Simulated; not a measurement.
Computed with an electronic-structure code, DFT PBE, scalar-relativistic, plane waves, PAW. All cells share a 420 eV cutoff and Γ-centred k meshes spaced at most about 0.3 Å⁻¹ (about 0.25 or finer for metals, 2π included). No spin polarisation in the final relaxations.

All energies are static (0 K, no zero-point motion).

Two forms of GeMo₃ were relaxed alike.

A.

Space group P6_3/mmc (No. 194). a = 5.514 Å, b = 5.514 Å, c = 4.686 Å, α = 90.00°, β = 90.00°, γ = 120.00°
```
atom  site  symmetry       x       y       z
  Ge    2c      -6m2  0.3333  0.6667  0.2500
  Mo    6h       mm2  0.8360  0.6720  0.2500
```

B.

Space group Fm-3m (No. 225). a = 6.272 Å, b = 6.272 Å, c = 6.272 Å, α = 90.00°, β = 90.00°, γ = 90.00°
```
atom  site  symmetry       x       y       z
  Ge    4a      m-3m  0.0000  0.0000  0.0000
  Mo    8c      -43m  0.2500  0.7500  0.7500
  Mo    4b      m-3m  0.5000  0.0000  0.0000
```

Question: Which is lower in energy, and by how much?

Answer: A is lower, by 79 meV/atom. A has the Ni3Sn (D0_19) type, space group P6_3/mmc (No. 194), 15.4 Å³/atom and no gap on its mesh; B has the BiF3 (D0_3) type, space group Fm-3m (No. 225), 15.4 Å³/atom and no gap. Counting Mo atoms around Ge (those within 1.25 times the shortest such distance or 1.15 times the sum of covalent radii; a plus sign parts nearer from farther groups), A has Ge 12 and B has Ge 8+6. Even the lower one lies +0.03 eV/atom against the reference forms of the elements (uncorrected), so neither is stable at this level. Both come from invented guesses.

Cells relaxed within their symmetry can be saddle points.

Cost: of two of the runs behind this (PBE cell relaxation; inputs of 4 to 8 atoms), the shorter took 17 s of wall time and the longer 2.6 min, on one thread of Intel Xeon 6975P-C (Granite Rapids). Launch command: `dft run input.yaml --threads 1 --pin off --max-ram 2560MiB --backend cpu --events-out ev --progress --plain --runs-dir out`. The hosts were shared, so the times are rough. The program was a development build.
